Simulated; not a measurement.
All numbers below come from DFT PBE, scalar-relativistic, plane waves, PAW. All cells share a 420 eV cutoff and Γ-centred k meshes spaced about 0.3 Å⁻¹ or finer (0.25 for metals, 2π included). No spin polarisation.

Relaxed structures of MgZr₄N₂, with energies over the first row. Coordination counts Mg or Zr atoms around N (for each partner element, those within 1.25 times its shortest distance or 1.15 times the sum of covalent radii, where it is the nearest in units of that sum or under 1.3).

```json
{"#": "1", "form": "P-3m1", "sites": "Mg 1a; Zr 2d, 2d; N 2c", "V (Å³/atom)": "17.3", "coordination": "N 6", "ΔE (meV/atom)": "0"}
{"#": "2", "form": "I4/mmm", "sites": "Mg 2a; Zr 4e, 4e; N 4e", "V (Å³/atom)": "16.8", "coordination": "N 6", "ΔE (meV/atom)": "2"}
{"#": "3", "form": "R-3m", "sites": "Mg 3a; Zr 6c, 6c; N 6c", "V (Å³/atom)": "17.3", "coordination": "N 6", "ΔE (meV/atom)": "5"}
```

A further structure, relaxed alike:

```
CELL_PARAMETERS angstrom
3.28464 0.00000 0.00000
-1.64232 2.84459 0.00000
0.00000 0.00000 26.03368
ATOMIC_POSITIONS crystal
Mg 0.66667 0.33333 0.75000
Mg 0.33333 0.66667 0.25000
Zr 0.00000 0.00000 0.85217
Zr 0.66667 0.33333 0.94765
Zr 0.00000 0.00000 0.14783
Zr 0.33333 0.66667 0.05235
Zr 0.00000 0.00000 0.64783
Zr 0.66667 0.33333 0.55235
Zr 0.00000 0.00000 0.35217
Zr 0.33333 0.66667 0.44765
N 0.33333 0.66667 0.89734
N 0.66667 0.33333 0.10266
N 0.33333 0.66667 0.60266
N 0.66667 0.33333 0.39734
```

Q: Where does it fall in the ranking, and at what energy?

A: It is the lowest, 15 meV/atom below row 1, with space group P6_3/mmc (No. 194) and 17.4 Å³/atom. Counting Mg or Zr atoms around N, this cell and row 1 both have N 6. Mg has 6 Zr at 3.27 Å and 6 Mg at 3.28 Å; Zr on its first site is surrounded by 3 N at 2.23 Å, 9 Zr at 3.13–3.28 Å and 3 Mg at 3.27 Å; Zr on its second site is surrounded by 3 N at 2.30 Å and 12 Zr at 3.13–3.32 Å; around N lie 6 Zr at 2.23–2.30 Å.

The k mesh leaves some 4 meV/atom of noise in the energy of each metallic cell. Trial moments fell under 0.15 μB along the way in P6_3/mmc, P-3m1, I4/mmm and R-3m; another start might hold them. With atoms moved at random, the further cell ended within 5 meV/atom of its own energy, in a cell of lower symmetry. With atoms moved at random, row 1 came back. Row 2 and row 3 had no clear such test and can be saddle points. Some candidate types were left out of the draw beforehand, so a known form may be missing.

Wall-clock times with 7 to 14 atoms in the input, where recorded: PBE single point (4 runs), 21 to 77 s each; PBE cell relaxation (4 runs), 2.6 to 9.1 min each. They ran on one thread of Arm Neoverse V2. Launch command: `dft run input.yaml --threads 1 --pin off --max-ram 2560MiB --backend cpu --events-out ev --progress --plain --runs-dir out`. This isn't a like-for-like benchmark. The hosts were shared, and the program was a development build.
